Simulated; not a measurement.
Input

```yaml
crystal:
  lattice:
    - [-2.8228001837, 2.8225155128, 1.199627289]
    - [2.8225155128, -2.8228001837, 1.199627289]
    - [1.6121053894, 1.6121053894, -1.2001486642]
  atoms:
    - { symbol: Mn, position: [0.9999867993, 1.32007e-05, 1.0], spin: 0.519 }
    - { symbol: Mn, position: [0.7500132007, 0.2499867993, 0.5], spin: 0.519 }
hamiltonian:
  xc: pbe
  pseudopotentials:
    kind: paw
    paw:
      Mn: "pseudopotentials/Mn.paw"
basis:
  ecutwfc: 420
  fft_grid_basis: typed
kpoints:
  mp_grid: { grid: [17, 17, 15], shift: [0, 0, 0] }
magnetization:
  spin_polarized: true
scf:
  occupations: { method: fermi_dirac, width: 0.05 }
  lower_state_search: "off"
output:
  stress: true
```

Output

```
Engine: dft, x86_64-unknown-linux-gnu
Pseudopotentials: kind: paw
Pseudopotential: Mn, paw, valence charge 15, recommended cutoff 420 eV (normal) 
Functional definition: PBE
  parameter kappa = 0.804
  parameter beta = 0.06672455060314922
  exchange = pbe_x(kappa = kappa, mu = beta*pi^2/3)
  correlation = pbe_c(beta = beta)
Crystal: 2 atoms, lattice volume = 21.833 Å³
Basis set: ecut = 420 eV, 427 PW (Γ)
Bands: 20, of which v1, the nominal top of the filled ones, is band 15 counted from 1 (14 counted from 0)
Symmetry: 4 space group operations
Space group: C2/c (ITA 15), of the structure as read, at distance tolerance 2.8e-5 Å
Magnetic group: BNS 15.85 (UNI 92), of the structure as read, at distance tolerance 2.8e-5 Å
k-points: 1152 of 4335
Non-local potential: Mn, projectors of the file, l = 0: 3, l = 1: 2, l = 2: 3, l = 3: 1
PAW form: soft (Blöchl's): semilocal exchange-correlation on the pseudo side does not see the compensation charge
PAW one-centre angular grid: Mn, 590 points (default); XC on 64 Gauss nodes
Initial density: superposition of atomic densities (chi_scale 0.1, normalization cell)
Starting moments: Σ|m| = 1.038 μB on 2 of 2 sites
Initial wavefunctions: pseudopotential atomic-orbital guess
Functional: x = pbe(κ = 0.804, μ = 0.2195149727645171), c = pbe(β = 0.06672455060314922)
SCF iter   1: F=—  HF=-7797.955633 eV  |F-HF|=—  |Δ(HF+E_count)|=         —  Δρ=7.04e-2 (↑7.04e-2 ↓5.42e-2)  dr2=2.24e0  dr2_m=2.67e-2  M=0.800 μB ∫|m|=0.801 μB  β_m=0.30  ethr=3.10e-3  ⟨swp⟩=3.2  Hψ=166764  notcnv=0
SCF iter   2: F=—  HF=-7797.462212 eV  |F-HF|=—  |Δ(HF+E_count)|=   4.93e-1  Δρ=3.04e-2 (↑3.04e-2 ↓2.43e-2)  dr2=4.30e-1  dr2_m=9.66e-3  M=0.812 μB ∫|m|=0.815 μB  β_m=0.30  ethr=3.10e-3  ⟨swp⟩=3.5  Hψ=96198  notcnv=0  defer=36
SCF iter   3: F=—  HF=-7797.347379 eV  |F-HF|=—  |Δ(HF+E_count)|=   1.15e-1  Δρ=1.07e-2 (↑7.14e-3 ↓1.07e-2)  dr2=1.75e-2  dr2_m=3.38e-3  M=0.827 μB ∫|m|=0.832 μB  β_m=0.30  ethr=1.43e-3  ⟨swp⟩=2.1  Hψ=72333  notcnv=0  defer=36
SCF iter   4: F=—  HF=-7797.350063 eV  |F-HF|=—  |Δ(HF+E_count)|=   2.68e-3  Δρ=3.60e-3 (↑3.32e-3 ↓3.60e-3)  dr2=2.34e-4  dr2_m=2.22e-3  M=0.821 μB ∫|m|=0.830 μB  β_m=0.30  ethr=5.83e-5  ⟨swp⟩=3.0  Hψ=108213  notcnv=0  defer=36
SCF iter   5: F=—  HF=-7797.353278 eV  |F-HF|=—  |Δ(HF+E_count)|=   3.21e-3  Δρ=3.02e-3 (↑2.47e-3 ↓3.02e-3)  dr2=6.38e-4  dr2_m=1.28e-3  M=0.821 μB ∫|m|=0.831 μB  β_m=1.00  ethr=7.81e-7  ⟨swp⟩=2.0  Hψ=81172  notcnv=0  defer=36
SCF iter   6: F=—  HF=-7797.355791 eV  |F-HF|=—  |Δ(HF+E_count)|=   2.51e-3  Δρ=1.09e-3 (↑1.09e-3 ↓6.50e-4)  dr2=1.60e-4  dr2_m=1.07e-4  M=0.820 μB ∫|m|=0.836 μB  β_m=1.00  ethr=7.81e-7  ⟨swp⟩=2.0  Hψ=86368  notcnv=0  defer=36
SCF iter   7: F=—  HF=-7797.356173 eV  |F-HF|=—  |Δ(HF+E_count)|=   3.82e-4  Δρ=4.68e-4 (↑4.00e-4 ↓4.68e-4)  dr2=1.21e-6  dr2_m=3.68e-5  M=0.824 μB ∫|m|=0.842 μB  β_m=1.00  ethr=5.32e-7  ⟨swp⟩=2.3  Hψ=78037  notcnv=0  defer=36
SCF iter   8: F=—  HF=-7797.356413 eV  |F-HF|=—  |Δ(HF+E_count)|=   2.41e-4  Δρ=4.41e-4 (↑2.81e-4 ↓4.41e-4)  dr2=6.64e-6  dr2_m=2.45e-5  M=0.829 μB ∫|m|=0.847 μB  β_m=1.00  ethr=4.04e-9  ⟨swp⟩=2.6  Hψ=86357  notcnv=0  defer=36
SCF iter   9: F=—  HF=-7797.356616 eV  |F-HF|=—  |Δ(HF+E_count)|=   2.03e-4  Δρ=3.88e-4 (↑2.96e-4 ↓3.88e-4)  dr2=3.74e-6  dr2_m=2.18e-5  M=0.834 μB ∫|m|=0.852 μB  β_m=1.00  ethr=4.04e-9  ⟨swp⟩=2.2  Hψ=83351  notcnv=0  defer=36
SCF iter  10: F=—  HF=-7797.356753 eV  |F-HF|=—  |Δ(HF+E_count)|=   1.37e-4  Δρ=3.80e-4 (↑3.25e-4 ↓3.80e-4)  dr2=4.76e-6  dr2_m=2.16e-5  M=0.839 μB ∫|m|=0.857 μB  β_m=1.00  ethr=4.04e-9  ⟨swp⟩=2.1  Hψ=82483  notcnv=0  defer=36
SCF iter  11: F=—  HF=-7797.356866 eV  |F-HF|=—  |Δ(HF+E_count)|=   1.14e-4  Δρ=3.76e-4 (↑3.76e-4 ↓3.08e-4)  dr2=2.27e-6  dr2_m=2.12e-5  M=0.844 μB ∫|m|=0.862 μB  β_m=1.00  ethr=4.04e-9  ⟨swp⟩=2.1  Hψ=83063  notcnv=0  defer=36
SCF iter  12: F=—  HF=-7797.356940 eV  |F-HF|=—  |Δ(HF+E_count)|=   7.40e-5  Δρ=3.80e-4 (↑3.80e-4 ↓3.00e-4)  dr2=2.60e-6  dr2_m=2.08e-5  M=0.849 μB ∫|m|=0.868 μB  β_m=1.00  ethr=4.04e-9  ⟨swp⟩=2.0  Hψ=76896  notcnv=0  defer=36
SCF iter  13: F=—  HF=-7797.356996 eV  |F-HF|=—  |Δ(HF+E_count)|=   5.52e-5  Δρ=3.10e-4 (↑3.06e-4 ↓3.10e-4)  dr2=1.51e-7  dr2_m=1.88e-5  M=0.854 μB ∫|m|=0.872 μB  β_m=1.00  ethr=4.04e-9  ⟨swp⟩=2.0  Hψ=78401  notcnv=0  defer=36
SCF iter  14: F=—  HF=-7797.357042 eV  |F-HF|=—  |Δ(HF+E_count)|=   4.61e-5  Δρ=3.08e-4 (↑3.05e-4 ↓3.08e-4)  dr2=4.34e-9  dr2_m=1.88e-5  M=0.859 μB ∫|m|=0.877 μB  β_m=1.00  ethr=3.33e-10  ⟨swp⟩=4.9  Hψ=175762  notcnv=0
SCF iter  15: F=—  HF=-7797.357079 eV  |F-HF|=—  |Δ(HF+E_count)|=   3.77e-5  Δρ=3.16e-4 (↑3.16e-4 ↓3.01e-4)  dr2=8.97e-8  dr2_m=1.89e-5  M=0.864 μB ∫|m|=0.882 μB  β_m=1.00  ethr=1.45e-11  ⟨swp⟩=4.8  Hψ=170076  notcnv=0
SCF iter  16: F=—  HF=-7797.357111 eV  |F-HF|=—  |Δ(HF+E_count)|=   3.19e-5  Δρ=3.06e-4 (↑3.06e-4 ↓2.97e-4)  dr2=3.51e-8  dr2_m=1.82e-5  M=0.869 μB ∫|m|=0.887 μB  β_m=1.00  ethr=1.45e-11  ⟨swp⟩=4.8  Hψ=172126  notcnv=0
SCF iter  17: F=—  HF=-7797.357140 eV  |F-HF|=—  |Δ(HF+E_count)|=   2.84e-5  Δρ=2.99e-4 (↑2.99e-4 ↓2.94e-4)  dr2=1.83e-8  dr2_m=1.76e-5  M=0.873 μB ∫|m|=0.892 μB  β_m=1.00  ethr=1.45e-11  ⟨swp⟩=4.8  Hψ=170769  notcnv=0
Error: SIGTERM received: cancelled by the caller after 17 completed SCF iterations
```

The calculation hadn't finished when its time ran out.

The PBE equation of state behind this (2 atoms in its input) was stopped at its time limit after 2.5 min of wall time on one thread of Intel Xeon Platinum 8259CL (Skylake/Cascade Lake). The command was `dft run input.yaml --threads 1 --pin off --max-ram 3584MiB --backend cpu --events-out ev --progress --plain --runs-dir out`. The host was shared, and the program was a development build.
